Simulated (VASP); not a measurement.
A run of VASP 6.6.1:

File POSCAR:

```
TlBr
1.0
    5.6521428290     -0.0000000001      0.0000000000
   -2.8260714145      4.8948992758      0.0000000000
    0.0000000000      0.0000000000      6.6533489757
Tl Br
2 2
Direct
    0.3333333333      0.6666666667      0.2500000000
    0.6666666667      0.3333333333      0.7500000000
    0.6666666667      0.3333333333      0.2500000000
    0.3333333333      0.6666666667      0.7500000000
```

Contents of INCAR.step1:

```
PREC = Accurate
ENCUT = 520
EDIFF = 1E-5
ISMEAR = 0
SIGMA = 0.01
LREAL = False
LASPH = True
NELM = 100
ALGO = Normal
ISIF = 2
LWAVE = True
LCHARG = False
GGA = PE
NBANDS = 28
```

INCAR.step2

```
PREC = Accurate
ENCUT = 520
EDIFF = 1E-7
ISMEAR = 0
SIGMA = 0.01
LREAL = False
LASPH = True
NELM = 100
ALGO = Normal
ISIF = 2
LWAVE = False
LCHARG = False
GGA = PE
LHFCALC = True
HFSCREEN = 0.2079
PRECFOCK = Normal
ISTART = 1
NBANDS = 28
```

KPOINTS

```
Automatic mesh
0
Gamma
  3 3 2
```

Potentials or basis: VASP PAW PBE potentials, release 64 (Tl_d, Br).

Run with:

```console
$ cat potpaw_PBE.64/Tl_d/POTCAR potpaw_PBE.64/Br/POTCAR > POTCAR
$ cp INCAR.step1 INCAR
$ mpirun -np 1 vasp_std > vasp.out
$ cp INCAR.step2 INCAR
$ mpirun -np 1 vasp_std > vasp.out
```

Hardware: 1 thread of Intel(R) Xeon(R) Platinum 8488C (Sapphire Rapids), with other jobs on the host.

Task: Estimate the wall time of this run.

Result: It took 17 min on 1 thread of Intel(R) Xeon(R) Platinum 8488C (Sapphire Rapids) (shared host), peak memory 0.43 GiB. Counts: scf iterations 10, k points 6.
